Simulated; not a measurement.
YSb in the zincblende structure, relaxed with r2SCAN in a PAW code: the symmetry is F-43m (No. 216, cubic); conventional cell a = 6.937 Å, 41.72 Å³ an atom. Y is surrounded by 4 Sb at 3.00 Å; Sb is surrounded by 4 Y at 3.00 Å. The primitive cell holds 2 atoms in 83.44 Å³. Simulation only: non-magnetic, and no claim that this is the phase found in nature.

Computed values: PBE gives a gap of 1.46 eV and PBE0 (25 % exact exchange) 2.77 eV; one over PBE's mean ε∞ is 0.129. HSE06+SOC (4×4×4) gives a least gap of 1.95 eV, direct. r2SCAN's ε∞ is 6.96.

(1) Taking the gap as linear in the share of unscreened exchange, estimate the gap of the hybrid whose share is 1/ε∞.

(2) At what wavelength does absorption set in by HSE06+SOC, excitons left aside?

(3) What refractive index and reflectivity at normal incidence follow, below the gap and above the phonons?

Answers

(1) The slope is (2.77 − 1.46)/0.25 = 5.24 eV per unit share, so E_g ≈ 1.46 + 5.24 × 0.129 = 2.14 eV. The run with that share gives 2.12 eV (4×4×4 mesh), -0.01 eV from the straight line.

(2) λ = 1239.84 eV nm/E: 636 nm for the least gap. The direct edge lies in the visible range.

(3) n = √6.96 = 2.638; R = ((n − 1)/(n + 1))² = (1.638/3.638)² = 20.3 % a face.

Only the levels marked +SOC include spin-orbit coupling.

The meshes of the hybrids are coarse, so their gaps aren't converged to the digits shown.

Cost: 9 timed runs behind this (inputs of 2 atoms) needed 1.8 s to 3.4 min of wall time each (median 27 s), on 2 threads of Arm Neoverse V1. For example: PBE band structure, 3.4 s; PBE relaxation, 6.6 s; r2SCAN relaxation, 10 s; PBE0 single point, 43 s. The times give a sense of scale, and aren't a controlled comparison. The hosts were shared, and the program was a development build.
